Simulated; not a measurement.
BaRh, a cell with some sites substituted

```
Rh Ba
1.0
     2.41603    4.20940    0.00329
    -2.44367    4.22536    0.01172
    -0.00903    0.00929    5.23255
Rh Ba
2 2
Direct
  0.99321 0.04654 0.95617
  0.95518 0.06810 0.49735
  0.38122 0.31100 0.26548
  0.66982 0.67989 0.75069
```

Level: r2SCAN, collinear spin; 500 eV; 4×4×4 (shifted by 0.5, 0.5, 0 steps) mesh; fermi-dirac occupations (width 0.1 eV); the program, fixed geometry.

No atom carries over 0.3 μB, and the net moment is 0.38 μB a cell; the state need not be the lowest.

Formation energy: 0.00 eV an atom against the elements' usual phases (free molecules for gases, crystals otherwise, with no correction for O₂ or N₂), too near zero to call. Relaxing would lower it.
Charges: Bader charges in e: Ba +1.03, Rh -1.03. In the mean Ba gives up most and Rh takes most.
Stress: The pressure is 7.1 GPa (compression positive), so with the atoms held at these fractions the cell would first expand; the forces are large, so a full relaxation may end otherwise. The principal stresses 5.0, 7.5, 8.7 GPa differ, so its shape would change too.
Electronic structure: It is a metal, with about 3.4 states/eV a cell as the mean within 0.25 eV of the Fermi level, mostly Rh d (67 %) and Rh s (12 %).

Origin: a cell with some sites substituted, so it need not be a known compound. Caveats: the k mesh is coarse if the cell is a metal; atoms or cell far from equilibrium.

Cost: the run behind this (4 atoms in its input) took 1.7 min (wall time) on one thread (processor not recorded). Command: `dft run input.yaml --threads 1 --pin off --max-ram 2560MiB --backend cpu --events-out ev --progress --plain --runs-dir out`. The program was a development build.
